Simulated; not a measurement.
Input

```yaml
crystal:
  lattice:
    - [-2.5621856082, 2.5656474087, 1.4090383685]
    - [2.5656474087, -2.5621856082, 1.4090383685]
    - [2.5767198274, 2.5767198274, -1.4026980744]
  atoms:
    - { symbol: Ge, position: [0.9998962798, 0.0001037202, 1.0] }
    - { symbol: Ge, position: [0.7501037202, 0.2498962798, 0.5] }
hamiltonian:
  xc: lda
  pseudopotentials:
    kind: paw
    paw:
      Ge: "pseudopotentials/Ge.paw"
basis:
  ecutwfc: 420
  fft_grid_basis: typed
kpoints:
  mp_grid: { grid: [14, 14, 10], shift: [0, 0, 0] }
magnetization:
  spin_polarized: false
scf:
  occupations: { method: fermi_dirac, width: 0.1 }
  lower_state_search: "off"
output:
  stress: true
```

Terminal output

```
Warning: the record states the generating functional pbe (its physics header spells it `PBE`), which answers neither for hamiltonian.xc's functional nor for the lda family's — results may be inconsistent (PPs are generated against a specific XC)
Engine: dft, aarch64-unknown-linux-gnu
Pseudopotentials: kind: paw
Pseudopotential: Ge, paw, valence charge 14, recommended cutoff 420 eV (normal) 
Functional definition: SPW92
  exchange = slater_x
  correlation = pw_c
Crystal: 2 atoms, lattice volume = 37.260 Å³
Basis set: ecut = 420 eV, 745 PW (Γ)
Bands: 18, of which v1, the nominal top of the filled ones, is band 14 counted from 1 (13 counted from 0)
Symmetry: 4 space group operations
Space group: C2/c (ITA 15), of the structure as read, at distance tolerance 3.3e-5 Å
k-points: 534 of 1960
Non-local potential: Ge, projectors of the file, l = 0: 2, l = 1: 2, l = 2: 3, l = 3: 1
PAW form: soft (Blöchl's): semilocal exchange-correlation on the pseudo side does not see the compensation charge
PAW frozen core: Ge, regenerated for the run's functional, and the local potential with it (the file was generated under x = pbe(κ = 0.804, μ = 0.2195149727645171), c = pbe(β = 0.06672455060314922))
PAW one-centre angular grid: Ge, 590 points (default); XC on 64 Gauss nodes
Initial density: superposition of atomic densities (neutral atoms: chi_scale 0, normalization atom), corrected by the library's trained network
Initial wavefunctions: pseudopotential atomic-orbital guess
Functional: x = slater, c = lda
SCF iter   1: F=—  HF=-8431.076532 eV  |F-HF|=—  |Δ(HF+E_count)|=         —  Δρ=5.36e-3  dr2=4.68e-3  ethr=1.77e-3  ⟨swp⟩=5.1  Hψ=39406  notcnv=0
SCF iter   2: F=—  HF=-8431.074297 eV  |F-HF|=—  |Δ(HF+E_count)|=   2.24e-3  Δρ=2.94e-3  dr2=2.00e-3  ethr=1.67e-5  ⟨swp⟩=2.9  Hψ=21233  notcnv=0
SCF iter   3: F=—  HF=-8431.073745 eV  |F-HF|=—  |Δ(HF+E_count)|=   5.52e-4  Δρ=9.58e-4  dr2=2.57e-4  ethr=7.15e-6  ⟨swp⟩=1.0  Hψ=9613  notcnv=0
SCF iter   4: F=—  HF=-8431.073629 eV  |F-HF|=—  |Δ(HF+E_count)|=   1.16e-4  Δρ=2.30e-4  dr2=1.24e-5  ethr=9.16e-7  ⟨swp⟩=2.9  Hψ=17546  notcnv=0
SCF iter   5: F=—  HF=-8431.073625 eV  |F-HF|=—  |Δ(HF+E_count)|=   4.61e-6  Δρ=5.05e-5  dr2=4.58e-7  ethr=4.41e-8  ⟨swp⟩=2.0  Hψ=17100  notcnv=0
SCF iter   6: F=-8431.073624 eV  HF=-8431.073624 eV  |F-HF|=6.04e-8  |Δ(HF+E_count)|=   1.50e-7  Δρ=1.26e-5  dr2=4.14e-8  ethr=3.57e-10  ⟨swp⟩=4.0  Hψ=34375  notcnv=0
SCF 1 converged in 6 iterations: F = -8431.073624 eV  dr2 = 4.14e-8
SCF converged after 6 iterations
Free energy (F): -8431.073624 eV
Harris-Foulkes:  -8431.073624 eV  (|F-HF|=6.04e-8)
Internal energy: -8431.045988 eV  (E = F + TS)
E sigma→0 (E₀):  -8431.059806 eV
Entropy (-TS):   -0.027636 eV (-13.818 meV/atom)
Fermi energy:    10.731120 eV
--- Per-component energies (eV) ---
  E_band       = -235.042593
  E_kinetic    = 223.024534
  E_local      = -4308.788492  (includes V_loc(G=0)·N_el)
  E_nonlocal   = 838.713147
  E_hartree    = 1884.211123
  E_xc         = -151.013353
  E_vxc        = -130.909451  (∫ρ·V_xc dr)
  E_paw        = -3878.013019  (= ΣΔE_a)
  E_vpaw       = -625.495701  (= ΣTr[D̂ρ^β])
  E_aug_tail   = 0.000532  (compensation charges beyond the density's cutoff)
  E_ewald      = -3042.997113
  E_core_change = 3.816652  (= ΣΔE_core)
  E_smearing   = -0.027636  (= −TS)
  E_closure    = -0.000000  (closes the sum)
  Σ components = -8431.073624   (vs F -8431.073624, Δ=0.00e0)
--- Stress (GPa, compression-positive) ---
       -3.210098      -0.386199      -0.019953
       -0.386199      -3.210098      -0.019953
       -0.019953      -0.019953      -2.477949
  P = ⅓ Tr σ = -2.9660 GPa (-29.660 kbar)
```

Cost: the run behind this (2 atoms in its input) needed 8.7 s of wall time on 2 threads (processor not recorded). The program was a development build.
